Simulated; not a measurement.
An input:

```yaml
crystal:
  lattice:
    - [14.0, 0.0, 0.0]
    - [0.0, 14.4, 0.0]
    - [0.0, 0.0, 14.8]
  atoms:
    - { symbol: Fe, position: [0.5, 0.5, 0.5], spin: 6.0 }
  symmetry: { detect: false, time_reversal: true }
hamiltonian:
  xc: r2scan
  pseudopotentials:
    kind: paw
    paw:
      Fe: "pseudopotentials/Fe.paw"
basis:
  ecutwfc: 500
  fft_grid_basis: typed
kpoints:
  mp_grid: { grid: [1, 1, 1], shift: [0, 0, 0] }
magnetization:
  spin_polarized: true
scf:
  occupations: { method: fermi_dirac, width: 0.01 }
```

Output

```
Warning: where an SCF of this run starts from atoms to list the orders of its open shells, Fe (site 0, from 0) starts with 4.00 μB on its 3d shell, in the place of the 6.00 μB that the deck gives it: its open shells can hold no more by Hund's first rule. To start from spheres of the given moment, type scf.initial_density.shell_occupations: []
Engine: dft, x86_64-unknown-linux-gnu
Pseudopotentials: kind: paw
Pseudopotential: Fe, paw, valence charge 16, recommended cutoff 500 eV (meta_gga) 
Functional definition: r2SCAN
  parameter k0 = 0.174
  parameter k1 = 0.065
  parameter a1 = 4.9479
  exchange = r2scan_x(k0 = k0, k1 = k1, a1 = a1)
  correlation = r2scan_c
Crystal: 1 atoms, lattice volume = 2983.680 Å³
Basis set: ecut = 500 eV, 75747 PW (Γ), exchange–correlation on 432×432×432 points (64 copies of the dense FFT grid, shifted against one another)
Bands: 15, of which v1, the nominal top of the filled ones, is band 8 counted from 1 (7 counted from 0)
Symmetry: 1 space group operations
k-points: 1
Non-local potential: Fe, projectors of the file, l = 0: 3, l = 1: 2, l = 2: 3, l = 3: 1
PAW form: soft (Blöchl's): semilocal exchange-correlation on the pseudo side does not see the compensation charge
PAW frozen core: Fe, regenerated for the run's functional (the file was generated under x = pbe(κ = 0.804, μ = 0.2195149727645171), c = pbe(β = 0.06672455060314922))
PAW one-centre angular grid: Fe, 590 points (default); XC on 160 Gauss nodes
Initial density: superposition of atomic densities (neutral atoms: chi_scale 0, normalization atom)
Starting moments: Σ|m| = 6 μB on 1 of 1 site
Initial wavefunctions: pseudopotential atomic-orbital guess
Functional: x = r2scan, c = r2scan; τ floored in thin density (d = 2e-4 eV/Å³)
iter 1 solved again at ethr=5.31e-4 eV; its pass at ethr=3.10e-3 eV (dr2=8.49e-2 eV) is discarded
SCF iter   1: F=—  HF=-4480.402129 eV  |F-HF|=—  |Δ(HF+E_count)|=         —  Δρ=3.22e-3 (↑3.22e-3 ↓8.22e-4)  dr2=1.15e-1  dr2_τ=8.03e-4  dr2_m=1.10e-1  M=4.000 μB ∫|m|=4.093 μB  β_m=1.00  ethr=5.31e-4  ⟨swp⟩=1.5  Hψ=282  notcnv=0
Mixer restart at iter 1: flushing history
eigensolver tolerance schedule calibrated: the retry pair's looser diagonalisation under-reported the residual by θ = 0.26 (0.34/decade); ethr = c·dr2/N_el runs at the constant in force after the calibration composes with the one it found (an armed cap, an earlier calibration), c = 8.7e-3
spin=Collinear: Resta preconditioning applied to the charge; magnetization (m = ρ↑ − ρ↓) channel mixes plain (no charge-response kernel on spin).
SCF iter   2: F=—  HF=-4481.470289 eV  |F-HF|=—  |Δ(HF+E_count)|=         —  Δρ=7.75e-3 (↑8.58e-5 ↓7.75e-3)  dr2=3.94e-1  dr2_τ=1.25e-2  dr2_m=4.10e-1  M=4.000 μB ∫|m|=4.137 μB  β_m=1.00  ethr=6.27e-5  ⟨swp⟩=5.0  Hψ=84  notcnv=0
SCF iter   3: F=—  HF=-4481.088049 eV  |F-HF|=—  |Δ(HF+E_count)|=   3.82e-1  Δρ=9.38e-4 (↑5.15e-4 ↓9.38e-4)  dr2=2.11e-2  dr2_τ=6.68e-4  dr2_m=6.80e-3  M=4.000 μB ∫|m|=4.145 μB  β_m=1.00  ethr=2.73e-5  ⟨swp⟩=8.0  Hψ=129  notcnv=0  defer=2
SCF iter   4: F=—  HF=-4481.122126 eV  |F-HF|=—  |Δ(HF+E_count)|=   3.41e-2  Δρ=1.06e-3 (↑2.74e-4 ↓1.06e-3)  dr2=3.00e-2  dr2_τ=6.72e-4  dr2_m=5.85e-3  M=4.000 μB ∫|m|=4.145 μB  β_m=1.00  ethr=1.15e-5  ⟨swp⟩=7.0  Hψ=114  notcnv=0  defer=3  κ⁻¹=1.0e0(r=1)
SCF iter   5: F=—  HF=-4481.117937 eV  |F-HF|=—  |Δ(HF+E_count)|=   4.19e-3  Δρ=1.09e-3 (↑2.63e-4 ↓1.09e-3)  dr2=3.10e-2  dr2_τ=6.78e-4  dr2_m=6.32e-3  M=4.000 μB ∫|m|=4.145 μB  β_m=1.00  ethr=1.15e-5  ⟨swp⟩=4.0  Hψ=62  notcnv=0  defer=3  κ⁻¹=4.8e-3(r=2)
SCF iter   6: F=—  HF=-4481.184824 eV  |F-HF|=—  |Δ(HF+E_count)|=   6.69e-2  Δρ=4.00e-4 (↑3.05e-4 ↓4.00e-4)  dr2=5.11e-3  dr2_τ=2.05e-4  dr2_m=4.35e-4  M=4.000 μB ∫|m|=4.139 μB  β_m=1.00  ethr=1.15e-5  ⟨swp⟩=5.5  Hψ=104  notcnv=0  defer=3  κ⁻¹=3.2e-4(r=3)
SCF iter   7: F=—  HF=-4481.201949 eV  |F-HF|=—  |Δ(HF+E_count)|=   1.71e-2  Δρ=4.29e-4 (↑1.41e-4 ↓4.29e-4)  dr2=4.37e-3  dr2_τ=3.24e-5  dr2_m=9.17e-4  M=4.000 μB ∫|m|=4.129 μB  β_m=1.00  ethr=2.79e-6  ⟨swp⟩=7.0  Hψ=105  notcnv=0  defer=2  κ⁻¹=1.5e-4(r=4)
SCF iter   8: F=—  HF=-4481.213325 eV  |F-HF|=—  |Δ(HF+E_count)|=   1.14e-2  Δρ=2.47e-4 (↑1.34e-4 ↓2.47e-4)  dr2=1.53e-3  dr2_τ=7.82e-6  dr2_m=2.75e-4  M=4.000 μB ∫|m|=4.123 μB  β_m=1.00  ethr=2.39e-6  ⟨swp⟩=5.0  Hψ=89  notcnv=0  defer=2  κ⁻¹=1.1e-4(r=5)
SCF iter   9: F=—  HF=-4481.213133 eV  |F-HF|=—  |Δ(HF+E_count)|=   1.91e-4  Δρ=3.53e-4 (↑9.48e-5 ↓3.53e-4)  dr2=3.06e-3  dr2_τ=1.94e-5  dr2_m=6.68e-4  M=4.000 μB ∫|m|=4.118 μB  β_m=1.00  ethr=8.39e-7  ⟨swp⟩=5.5  Hψ=101  notcnv=0  defer=2  κ⁻¹=1.1e-4(r=6)
SCF iter  10: F=—  HF=-4481.226552 eV  |F-HF|=—  |Δ(HF+E_count)|=   1.34e-2  Δρ=5.40e-5 (↑2.64e-5 ↓5.40e-5)  dr2=1.29e-4  dr2_τ=1.91e-6  dr2_m=2.07e-5  M=4.000 μB ∫|m|=4.098 μB  β_m=1.00  ethr=8.39e-7  ⟨swp⟩=8.0  Hψ=131  notcnv=0  defer=2  κ⁻¹=8.4e-5(r=7)
SCF iter  11: F=—  HF=-4481.227108 eV  |F-HF|=—  |Δ(HF+E_count)|=   5.56e-4  Δρ=2.13e-5 (↑9.10e-6 ↓2.13e-5)  dr2=1.86e-5  dr2_τ=3.54e-7  dr2_m=2.12e-6  M=4.000 μB ∫|m|=4.096 μB  β_m=1.00  ethr=7.03e-8  ⟨swp⟩=6.0  Hψ=115  notcnv=0  defer=2  κ⁻¹=7.1e-5(r=8)
SCF iter  12: F=—  HF=-4481.227224 eV  |F-HF|=—  |Δ(HF+E_count)|=   1.16e-4  Δρ=1.65e-5 (↑6.67e-6 ↓1.65e-5)  dr2=9.49e-6  dr2_τ=9.23e-8  dr2_m=1.12e-6  M=4.000 μB ∫|m|=4.097 μB  β_m=1.00  ethr=1.02e-8  ⟨swp⟩=5.0  Hψ=108  notcnv=0  defer=2  κ⁻¹=2.4e-5(r=8)
SCF iter  13: F=—  HF=-4481.227241 eV  |F-HF|=—  |Δ(HF+E_count)|=   1.68e-5  Δρ=3.60e-6 (↑2.32e-6 ↓3.60e-6)  dr2=3.60e-7  dr2_τ=8.07e-9  dr2_m=3.71e-8  M=4.000 μB ∫|m|=4.097 μB  β_m=1.00  ethr=5.19e-9  ⟨swp⟩=5.0  Hψ=88  notcnv=0  defer=2  κ⁻¹=1.6e-5(r=8)
SCF iter  14: F=—  HF=-4481.227243 eV  |F-HF|=—  |Δ(HF+E_count)|=   2.37e-6  Δρ=4.24e-6 (↑1.99e-6 ↓4.24e-6)  dr2=6.46e-7  dr2_τ=5.45e-9  dr2_m=6.19e-8  M=4.000 μB ∫|m|=4.097 μB  β_m=1.00  ethr=1.97e-10  ⟨swp⟩=3.5  Hψ=90  notcnv=0  defer=2  κ⁻¹=2.6e-6(r=8)
SCF iter  15: F=—  HF=-4481.227246 eV  |F-HF|=—  |Δ(HF+E_count)|=   2.23e-6  Δρ=3.45e-6 (↑1.02e-6 ↓3.45e-6)  dr2=3.04e-7  dr2_τ=2.15e-9  dr2_m=4.83e-8  M=4.000 μB ∫|m|=4.098 μB  β_m=1.00  ethr=1.97e-10  ⟨swp⟩=4.0  Hψ=93  notcnv=0  defer=2  κ⁻¹=5.2e-7(r=8)
SCF iter  16: F=—  HF=-4481.227247 eV  |F-HF|=—  |Δ(HF+E_count)|=   1.64e-6  Δρ=2.47e-6 (↑7.98e-7 ↓2.47e-6)  dr2=1.30e-7  dr2_τ=1.03e-9  dr2_m=2.31e-8  M=4.000 μB ∫|m|=4.098 μB  β_m=1.00  ethr=1.66e-10  ⟨swp⟩=3.5  Hψ=84  notcnv=0  defer=2  κ⁻¹=2.2e-7(r=8)
SCF iter  17: F=—  HF=-4481.227245 eV  |F-HF|=—  |Δ(HF+E_count)|=   2.05e-6  Δρ=2.28e-6 (↑8.79e-7 ↓2.28e-6)  dr2=1.24e-7  dr2_τ=8.87e-10  dr2_m=1.66e-8  M=4.000 μB ∫|m|=4.097 μB  β_m=1.00  ethr=7.12e-11  ⟨swp⟩=3.5  Hψ=87  notcnv=0  defer=2  κ⁻¹=8.9e-8(r=8)
SCF iter  18: F=—  HF=-4481.227246 eV  |F-HF|=—  |Δ(HF+E_count)|=   5.51e-7  Δρ=2.16e-6 (↑7.89e-7 ↓2.16e-6)  dr2=9.94e-8  dr2_τ=8.32e-10  dr2_m=1.46e-8  M=4.000 μB ∫|m|=4.098 μB  β_m=1.00  ethr=6.77e-11  ⟨swp⟩=3.5  Hψ=70  notcnv=0  defer=2  κ⁻¹=9.6e-7(r=8)
SCF iter  19: F=—  HF=-4481.227240 eV  |F-HF|=—  |Δ(HF+E_count)|=   5.58e-6  Δρ=2.02e-6 (↑8.06e-7 ↓2.02e-6)  dr2=7.99e-8  dr2_τ=8.09e-10  dr2_m=1.25e-8  M=4.000 μB ∫|m|=4.097 μB  β_m=1.00  ethr=5.44e-11  ⟨swp⟩=3.5  Hψ=82  notcnv=0  defer=2  κ⁻¹=2.5e-6(r=8)
SCF iter  20: F=—  HF=-4481.227244 eV  |F-HF|=—  |Δ(HF+E_count)|=   4.09e-6  Δρ=1.92e-6 (↑8.00e-7 ↓1.92e-6)  dr2=5.92e-8  dr2_τ=7.02e-10  dr2_m=9.91e-9  M=4.000 μB ∫|m|=4.097 μB  β_m=1.00  ethr=4.37e-11  ⟨swp⟩=4.0  Hψ=96  notcnv=0  defer=2  κ⁻¹=2.2e-5(r=8)
SCF iter  21: F=—  HF=-4481.227246 eV  |F-HF|=—  |Δ(HF+E_count)|=   2.05e-6  Δρ=1.81e-6 (↑6.92e-7 ↓1.81e-6)  dr2=4.76e-8  dr2_τ=7.19e-10  dr2_m=1.11e-8  M=4.000 μB ∫|m|=4.097 μB  β_m=1.00  ethr=3.24e-11  ⟨swp⟩=4.5  Hψ=91  notcnv=0  defer=2  κ⁻¹=8.7e-5(r=8)
SCF iter  22: F=—  HF=-4481.227251 eV  |F-HF|=—  |Δ(HF+E_count)|=   4.88e-6  Δρ=2.02e-6 (↑6.54e-7 ↓2.02e-6)  dr2=6.39e-8  dr2_τ=8.93e-10  dr2_m=1.68e-8  M=4.000 μB ∫|m|=4.098 μB  β_m=1.00  ethr=2.60e-11  ⟨swp⟩=1.0  Hψ=136  notcnv=0  κ⁻¹=9.3e-5(r=8)
SCF iter  23: F=—  HF=-4481.227255 eV  |F-HF|=—  |Δ(HF+E_count)|=   3.54e-6  Δρ=1.90e-6 (↑6.51e-7 ↓1.90e-6)  dr2=6.10e-8  dr2_τ=9.42e-10  dr2_m=1.60e-8  M=4.000 μB ∫|m|=4.098 μB  β_m=1.00  ethr=2.60e-11  ⟨swp⟩=6.0  Hψ=99  notcnv=0  κ⁻¹=1.4e-3(r=8)
SCF iter  24: F=—  HF=-4481.227255 eV  |F-HF|=—  |Δ(HF+E_count)|=   6.51e-7  Δρ=1.76e-6 (↑6.29e-7 ↓1.76e-6)  dr2=4.97e-8  dr2_τ=8.01e-10  dr2_m=1.20e-8  M=4.000 μB ∫|m|=4.098 μB  β_m=1.00  ethr=2.60e-11  ⟨swp⟩=5.0  Hψ=87  notcnv=0  κ⁻¹=4.2e-3(r=8)
SCF iter  25: F=—  HF=-4481.227259 eV  |F-HF|=—  |Δ(HF+E_count)|=   3.97e-6  Δρ=1.86e-6 (↑5.78e-7 ↓1.86e-6)  dr2=6.51e-8  dr2_τ=6.69e-10  dr2_m=1.68e-8  M=4.000 μB ∫|m|=4.098 μB  β_m=1.00  ethr=2.60e-11  ⟨swp⟩=6.0  Hψ=99  notcnv=0  κ⁻¹=2.3e-3(r=8)
SCF iter  26: F=-4481.227260 eV  HF=-4481.227259 eV  |F-HF|=1.36e-7  |Δ(HF+E_count)|=   7.79e-9  Δρ=1.23e-6 (↑5.07e-7 ↓1.23e-6)  dr2=2.04e-8  dr2_τ=5.76e-10  dr2_m=5.84e-9  M=4.000 μB ∫|m|=4.097 μB  ethr=2.60e-11  ⟨swp⟩=4.0  Hψ=80  notcnv=0
SCF 1 converged in 26 iterations: F = -4481.227260 eV  dr2 = 2.04e-8
```

The calculation hadn't finished when its time ran out.

The run behind this was stopped at its time limit after 20 min of wall time on 4 threads of Intel Xeon Platinum 8259CL (Skylake/Cascade Lake). Launch command: `dft run input.yaml --threads 4 --pin off --max-ram 10240MiB --backend cpu --events-out ev --progress --plain --runs-dir out`. The host was shared, so the time is rough. The program was a development build.
